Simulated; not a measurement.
The elements of this relaxed trial crystal are hidden behind letters.

```
lattice vectors (Å)
   5.0600    0.0000    0.0000
  -2.5300    4.3821    0.0000
   0.0000    0.0000    5.1753
fractional positions
X 0.3333 0.6667 0.5000
Z 0.6667 0.3333 0.0000
Q 0.9831 0.3819 0.2349
Q 0.6181 0.6013 0.2349
Q 0.3987 0.0169 0.2349
Q 0.9831 0.3819 0.7651
Q 0.6181 0.6013 0.7651
Q 0.3987 0.0169 0.7651
```

Computed with DFT PBE, scalar-relativistic, plane waves, PAW. Settings of the last relaxation (8-atom cell): 420 eV, 6×6×6 k points, Gaussian smearing of 0.02 eV, no spin polarisation.

- Space group: P-6 (No. 174)
- Conventional cell: a = 5.060 Å, c = 5.175 Å
- Volume per atom: 14.34 Å³
- Density: 4.37 g/cm³
- Formation energy: −3.173 eV/atom
- Gap on the 6×6×6 mesh of the 8-atom cell: 5.54 eV

Energies are uncorrected and count from the elements' standard states at the same level.

Problem. X is an s-block element of period 2, Z is a d-block element of period 6 and Q is a p-block element of period 2. Which elements are they?

Solution. X = Li, Z = Ta, Q = F, so the formula is LiTaF6. Density times volume gives a mean mass of 4.37 × 14.34/1.6605 = 37.7 u per atom, and this set has 37.7 u. Around Li lie 6 F at 2.13 Å; Ta has 6 F at 1.93 Å; around F lie 1 Ta at 1.93 Å and 1 Li at 2.13 Å. Other sets within the hints have nearly the same mass, so mass alone doesn't settle it; this one was computed.

Spin–orbit coupling, which can matter for Ta, is left out. Kohn–Sham gaps at this level usually fall short of measured ones. A structure relaxed within its symmetry needn't be a true minimum.

Wall times with 8 atoms in the input, where recorded: PBE single point, 12 s; PBE cell relaxation (2 runs), 2 to 3.3 min each. They ran on one thread of Arm Neoverse V1. Launch command: `dft run input.yaml --threads 1 --pin off --max-ram 2560MiB --backend cpu --events-out ev --progress --plain --runs-dir out`. The times give a sense of scale, and aren't a controlled comparison. The hosts were shared, and the program was a development build.
